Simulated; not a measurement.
# Structure relaxation of Ta3F

All numbers below come from DFT PBE, scalar-relativistic, plane waves, PAW. Cutoff 420 eV, Γ-centred k mesh, Gaussian smearing, no spin polarisation in the final step.

A relaxed cell is given with its space group left out.

```
CELL_PARAMETERS angstrom
4.65353 0.00000 0.00000
-2.32677 4.03008 0.00000
0.00000 0.00000 3.94559
ATOMIC_POSITIONS crystal
Ta 0.00000 0.00000 0.50000
Ta 0.33333 0.66667 0.00000
Ta 0.66667 0.33333 0.00000
F 0.00000 0.00000 0.00000
```

The zero of energy is the elements' standard structures at the same level (F₂ as a molecule); no fitted shifts are applied.

Question: What space group does it have?

Answer: P6/mmm (No. 191). Conventional cell: a = 4.654 Å, c = 3.946 Å. Around Ta on Wyckoff site b (1 atom of the primitive cell) lie 2 F at 1.97 Å; Ta on Wyckoff site c (2 atoms of the primitive cell) has 3 F at 2.69 Å and 3 Ta at 2.69 Å; F is coordinated by 2 Ta at 1.97 Å.

Question: How far does it lie from the elements in energy?

Answer: 0.80 eV/atom.

Question: Is it a metal?

Answer: Yes, bands cross the Fermi level on the 12×12×12 mesh.

The final run used a 12×12×12 mesh on its 4-atom cell and 0.10 eV smearing. For metals, differences of a few meV/atom aren't resolved. Spin–orbit coupling is left out. The cell came from a trial start, so Ta3F may not exist in this structure.

Cost: 3 runs of about 1.7 core-minutes in all, on Arm Neoverse V1 (shared hosts).